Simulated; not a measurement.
## Kick test of a cell of Ti2WN3

The structure comes from a generated guess, relaxed at this level; another structure or a mixture of phases may lie lower.

Computed with DFT PBE, scalar-relativistic, plane waves, PAW. Settings: cutoff 420 eV, Γ-centred mesh 18×18×6 on the computed 6-atom cell, Gaussian smearing of 0.10 eV; no spin polarisation.

The cell below (6 atoms, space group P-6m2 (No. 187)) is relaxed within its symmetry.

```
CELL_PARAMETERS angstrom
2.87786 0.00000 0.00000
-1.43893 2.49230 0.00000
0.00000 0.00000 8.33174
ATOMIC_POSITIONS crystal
Ti 0.33333 0.66667 0.84030
Ti 0.33333 0.66667 0.15970
W 0.33333 0.66667 0.50000
N 0.00000 0.00000 0.66092
N 0.00000 0.00000 0.00000
N 0.00000 0.00000 0.33908
```

For the test a repeat of it with 12 atoms (edges 2.88, 4.98, 8.33 Å) was strained at random (σ = 1.5 % a component), the atoms were moved at random (σ = 0.10 Å), and all was relaxed again on a coarse 8×4×4 mesh (in the run’s order of axes) with 0.20 eV smearing, with no symmetry imposed.

These runs have no spin–orbit coupling, which can matter for W.

Q: Does it come back?

A: It returns, within 1 meV/atom of the unmoved cell on that mesh and with the same symmetry when read at 0.1 Å. So it is stable against the distortions that fit this cell and that this random move excites. Modes that don't fit the cell aren't tested. Another cell of Ti2WN3 relaxed alike, in R32, lies 27 meV/atom lower, so this cell isn't the stable form at this level.

Wall-clock times, where recorded: PBE single point (12 atoms), 33 s; PBE cell relaxation (3 runs, 6 to 12 atoms), 2.4 to 7.3 min each. They ran on one thread of Arm Neoverse V1. Launch command: `dft run input.yaml --threads 1 --pin off --max-ram 2560MiB --backend cpu --events-out ev --progress --plain --runs-dir out`. This isn't a like-for-like benchmark. The hosts were shared, and the program was a development build.
